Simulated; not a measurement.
Structure: an ordered 8-atom cell of In4SbN3 on the zincblende lattice (Amm2), at its r2SCAN minimum. Space group Amm2 (No. 38), orthorhombic; a = 3.659 Å, b = 7.811 Å, c = 11.051 Å in the conventional setting, 19.74 Å³ an atom. Around N lie 4 In at 2.25–2.28 Å; around N lie 4 In at 2.16–2.42 Å; around Sb lie 4 In at 2.66–2.68 Å; around In lie 4 N at 2.28–2.42 Å; around In lie 3 N at 2.22–2.25 Å and 1 Sb at 2.66 Å; around In lie 2 N at 2.16 Å and 2 Sb at 2.68 Å.

```
N Sb In
1.0
     3.65877    0.00000    0.00000
     0.00000    3.90561    5.52563
     0.00000   -3.90561    5.52563
N Sb In
3 1 4
Direct
  0.00000 0.00074 0.00074
  0.50000 0.00065 0.49791
  0.50000 0.49791 0.00065
  0.00000 0.51134 0.51134
  0.50000 0.87705 0.87705
  0.00000 0.92719 0.35097
  0.00000 0.35097 0.92719
  0.50000 0.33416 0.33416
```

The questions ask for values computed with an electronic-structure code on this geometry. Values at 0 K without nuclear motion; no magnetic order is allowed, and the phase may be a hypothetical one.

Given (8×4×4 mesh): PBE gives no gap: the lowest nominally empty band dips 1.16 eV below the top of the last filled one (its bottom at Γ–Z (0.40 of the way from Γ), the top at C₀), so the cell is a metal or semimetal at this level.

Task: What does PBE+SOC give for the gap (8×4×4 mesh)?

Result: PBE+SOC gives no gap: the lowest nominally empty band dips 1.13 eV below the top of the last filled one (its bottom at Γ–Z (0.40 of the way from Γ), the top at C₀), so the cell is a metal or semimetal at this level.

Task: How does the gap change from PBE to r2SCAN (8×4×4)?

Result: With r2SCAN the bands overlap by 1.26 eV (counted from 1, band 41 peaks at C₀ and band 42 bottoms out at Γ–Z (0.40 of the way from Γ)): no gap.

Task: What do these levels agree on?

Result: No level opens a gap, but no hybrid is among them, and semilocal functionals can close a real gap.

Only the levels marked +SOC include spin-orbit coupling.

Where an edge lies off the special points, it is a point of the mesh or the k point where a search put PBE's edge or least direct gap, reused for the other functionals, whose own edges may lie a little apart.

Run times: 5 timed runs behind this (inputs of 8 atoms) needed 16 to 69 s of wall time each (median 61 s), on 4 threads of Arm Neoverse V2. Among them: r2SCAN single point, 16 s; PBE band structure, 18 s; PBE relaxation, 61 s; r2SCAN relaxation, 67 s. Launch command: `dft run input.yaml --threads 4 --pin off --max-ram 6451MiB --backend cpu --events-out ev --progress --plain --runs-dir out`. Each time covers all that its run computed. The hosts were shared with other jobs. The program was a development build.
